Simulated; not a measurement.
This MgBeS₃ structure is the end of a relaxation. The cell was found from a structure generator's guess, not taken from experiment.

Level of theory: DFT PBE, scalar-relativistic, plane waves, PAW. Cutoff 420 eV, Γ-centred mesh, Gaussian smearing, no spin polarisation.

```cif
data_structure
_symmetry_space_group_name_H-M 'P 1'
_symmetry_Int_Tables_number 1
_cell_length_a 3.6504
_cell_length_b 5.2124
_cell_length_c 9.3668
_cell_angle_alpha 88.830
_cell_angle_beta 81.636
_cell_angle_gamma 87.637
_cell_volume 176.16
loop_
_atom_site_label
_atom_site_type_symbol
_atom_site_fract_x
_atom_site_fract_y
_atom_site_fract_z
_atom_site_occupancy
Mg1 Mg 0.10044 0.07769 0.96552 1
Mg2 Mg 0.27289 0.09102 0.45539 1
Be1 Be 0.43420 0.60680 0.22141 1
Be2 Be 0.71843 0.51317 0.69679 1
S1 S 0.37572 0.98713 0.19947 1
S2 S 0.64946 0.75139 0.87761 1
S3 S 0.87894 0.48852 0.34964 1
S4 S 0.22755 0.29112 0.69647 1
S5 S 0.77274 0.76345 0.51498 1
S6 S 0.56962 0.42971 0.02273 1
```

The zero of energy is the elements' standard structures at the same level; no fitted shifts are applied.

(1) Find its symmetry and describe it.

(2) How far does it lie from the elements in energy?

(3) Is it a metal?

Results:

(1) P1 (No. 1). Conventional cell: a = 3.650 Å, b = 5.212 Å, c = 9.367 Å, α = 88.8°, β = 81.6°, γ = 87.6°. Mg on its first site has 6 S at 2.57–2.72 Å; around Mg on its second site lie 4 S at 2.44–2.56 Å and 1 S at 2.73 Å; around Be on its first site lie 2 S at 1.99–2.08 Å and 2 S at 2.22–2.30 Å; S on its first site has 1 Be at 1.99 Å and 2 Mg at 2.44–2.57 Å; 6 more sites not described.

(2) −0.848 eV/atom. It lies below the elements, which doesn't yet make it stable against other compounds or structures.

(3) No, the gap on the 8×6×4 mesh is 1.35 eV.

The last run used an 8×6×4 mesh (in the run's order of axes) for its 10-atom cell and Gaussian smearing of 0.02 eV. Kohn–Sham gaps at this level usually fall short of measured ones. The reference form of S is held partly by dispersion forces, which this level lacks. This cell was reached by moving the atoms of another relaxed cell at random and relaxing again, last within the group found; it had no such test of its own.

Wall-clock times with 10 atoms in the input, where recorded: PBE single point, 9.4 s; PBE cell relaxation (3 runs), 30 s to 3.7 min each. They ran on one thread of Arm Neoverse V2. Launch command: `dft run input.yaml --threads 1 --pin off --max-ram 2560MiB --backend cpu --events-out ev --progress --plain --runs-dir out`. The times give a sense of scale, and aren't a controlled comparison. The hosts were shared, and the program was a development build.
